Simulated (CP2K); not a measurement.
## SnS under changes of volume

One of the cells (25.527 Å³/atom); the others are scaled copies at fixed shape and fractional positions:

```
Sn S
1.0
     3.23459    0.00000    0.00000
    -1.10854    3.03871    0.00000
     0.00000    0.00000    5.19418
Sn S
1 1
Direct
  0.00000 0.00000 0.00000
  0.50000 0.50000 0.50000
```

The cell was built by a generator and needn't be a form met in nature.

| Property | Result |
| --- | --- |
| Program | CP2K 2026.2 |
| Functional | PBE |
| Potentials or basis | POTENTIAL_UZH Sn GTH-PBE-q4, S GTH-PBE-q6; TZVP-MOLOPT-PBE-GTH basis |
| Density cutoff | 6123 eV |
| k mesh | 9 × 9 × 5 |
| Occupations | fermi-dirac, width 0.05 eV |
| Spin | no spin polarisation |

| volume (Å³/atom) | energy over the lowest point (meV/atom) | pressure (GPa) |
| --- | --- | --- |
| 23.995 | 0.00 | -2.6 |
| 24.506 | 9.80 | -3.5 |
| 25.016 | 22.15 | -4.2 |
| 25.527 | 36.76 | -4.9 |
| 26.037 | 53.38 | -5.5 |
| 26.548 | ? | ? |
| 27.058 | 91.82 | -6.5 |

**Question.** What does the run at 26.548 Å³/atom give?

**Answer.** Energy over the lowest point 71.80 meV/atom; pressure -6.0 GPa.

Worked out: A Birch-Murnaghan fit of order 3 (a polynomial in V^(-2/3)) to the other rows has no minimum within the range. It gives 71.82 meV/atom at 26.548 Å³/atom, against the run's 71.80, and -dE/dV = -6.0 GPa, against -6.0.

Energies are extrapolated to zero smearing.

Caveats: the basis of atomic orbitals isn't converged, which shifts pressures, moduli and gaps.

Time and hardware: 7 timed runs behind this (PBE single point; inputs of 2 atoms) took 9.8 to 15 s of wall time each (median 14 s), on one thread of Arm Neoverse V2. Launch command: `OMP_NUM_THREADS=1 cp2k.psmp -i sns_eos.inp -o sns_eos.out`. The hosts were shared, so the times are rough.
